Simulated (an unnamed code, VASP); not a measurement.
Two plane-wave programs on RbCl

File INCAR:

```
SYSTEM = RbCl
PREC = Accurate
ENCUT = 520
EDIFF = 1E-6
ISMEAR = -1
SIGMA = 0.02
LREAL = .False.
LASPH = .True.
NELM = 60
ALGO = Fast
ISIF = 2
LWAVE = .False.
LCHARG = .False.
GGA = PE
NBANDS = 15
```

The input KPOINTS:

```
Automatic mesh
0
Gamma
  6 6 6
  0 0 0
```

The input POSCAR:

```
RbCl
1.0
    0.0000000000      3.3058128041      3.3058128041
    3.4370535724      0.0000000000      3.3058128041
    3.4370535724      3.3058128041      0.0000000000
Rb Cl
1 1
Direct
    0.0000000000      0.0000000000      0.0000000000
    0.5000000000      0.5000000000      0.5000000000
```

Input for the unnamed code:

```yaml
crystal:
  lattice:
    - [0.0, 3.3058128041, 3.3058128041]
    - [3.4370535724, 0.0, 3.3058128041]
    - [3.4370535724, 3.3058128041, 0.0]
  atoms:
    - { symbol: Rb, position: [0.0, 0.0, 0.0] }
    - { symbol: Cl, position: [0.5, 0.5, 0.5] }
kpoints:
  mp_grid: { grid: [6, 6, 6] }
  band_path:
    path:
      - [0.0, 0.0, 0.0]
      - [0.5, 0.0, 0.5]
      - [0.625, 0.25, 0.625]
      - [0.375, 0.375, 0.75]
      - [0.5, 0.5, 0.5]
      - [0.5, 0.25, 0.75]
    npoints: 1
hamiltonian:
  xc: pbe
scf:
  occupations: { method: fermi_dirac, width: 0.02 }
  n_extra_bands: 4
output:
  forces: true
  stress: true
  eigenvalues: true
```

Change from the starting cell: uniaxial_x strain +4.0%.

Alike in both runs: task single point; functional PBE; k mesh 6 × 6 × 6; occupations fermi-dirac, width 0.02 eV; no spin polarisation.

|  | VASP | unnamed code |
| --- | --- | --- |
| version | VASP 6.6.1 | unnamed code |
| potentials or method | VASP PAW PBE potentials, release 64 (Rb_sv, Cl) | plane waves, PAW |
| plane-wave cutoff (eV) | 520 | 420 |
| valence electrons in the cell | 16 | 16 |

```csv
,VASP,unnamed code,unnamed code less VASP
gap on the k mesh at the Fermi level (eV),4.82,4.82,+0.002
pressure (GPa),0.1,0.1,-0.01
largest component of the traceless stress (GPa),0.64,0.63,-0.009
```

With one functional, cell and mesh, what is left measures potentials, basis and numerics.

Cost of the runs:

- unnamed code: 0.62 s of wall time on 4 threads (processor not recorded), started by `dft run input.yaml --threads 4 --pin off --max-ram 3686MiB --backend cpu --events-out ev --progress --plain --runs-dir out`.

Each run was timed once on a shared host, so it is rough. A run may also have computed things that aren't shown. The unnamed code was a development build. These times show the scale of the cost.
